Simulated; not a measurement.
# MgO: the cost of one run

Computed with an electronic-structure code (DFT PBE+D3(BJ), scalar-relativistic, plane waves, PAW, unless a step's input says otherwise).

30 further runs of the same task are left out: 30 set aside as unsound or not needed.

## (1) Starting point

The structure is trigonal, space group P3m1 (No. 156). Conventional cell: a = 3.130 Å, b = 3.130 Å, c = 28.000 Å, α = 90.00°, β = 90.00°, γ = 120.00°. Mg (site symmetry 3m) is surrounded by 3 O at 1.90 Å. Around O (site symmetry 3m) lie 3 Mg at 1.90 Å.

Coordinates:

```cif
data_structure
_symmetry_space_group_name_H-M 'P 1'
_symmetry_Int_Tables_number 1
_cell_length_a 3.1300
_cell_length_b 3.1300
_cell_length_c 28.0000
_cell_angle_alpha 90.000
_cell_angle_beta 90.000
_cell_angle_gamma 120.000
_cell_volume 237.56
loop_
_atom_site_label
_atom_site_type_symbol
_atom_site_fract_x
_atom_site_fract_y
_atom_site_fract_z
_atom_site_occupancy
Mg1 Mg 0.33333 0.66667 0.51020 1
O1 O 0.66667 0.33333 0.48980 1
```

This is the geometry of the first run shown, built on a cell relaxed beforehand with the same method.

## (2) What is varied

Atoms count from 1 in the order of the input.

The lattice constant and the buckling of a sheet are varied, nothing relaxed.

The axes are (1) lattice constant a of the sheet (both vectors scaled alike): 8 values from 3.130 to 3.426 Å; (2) buckling: height of Mg1 above O2: 8 values from 0.000 to 1.000 Å.

Nothing else is relaxed. Points are written as (first, second).

## (3) Grid point (3.130 Å, 0.571 Å)

The sheet is isolated along c: the input cuts the Coulomb interaction between periodic copies.

Contents of input.yaml:

```yaml
crystal:
  lattice:
    - [3.13, 0.0, 0.0]
    - [-1.565, 2.7106595138, 0.0]
    - [0.0, 0.0, 28.0]
  atoms:
    - { symbol: Mg, position: [0.3333333333, 0.6666666667, 0.5101964286] }
    - { symbol: O, position: [0.6666666667, 0.3333333333, 0.4898035714] }
  periodic: [true, true, false]
basis:
  ecutwfc: 420
kpoints:
  mp_grid: { grid: [9, 9, 1] }
hamiltonian:
  xc: pbe
  dispersion: d3bj
scf:
  occupations: { method: gaussian, width: 0.02 }
output:
  forces: true
  stress: true
  eigenvalues: true
```

Command:

```console
$ dft run input.yaml --threads 1 --pin off --max-ram 3072MiB --backend cpu --events-out ev --progress --plain --runs-dir out
```

Q: Estimate wall time and peak memory on 1 thread of Arm Neoverse N1, shared host.

About 5.5 s, with a peak of 0.38 GiB.
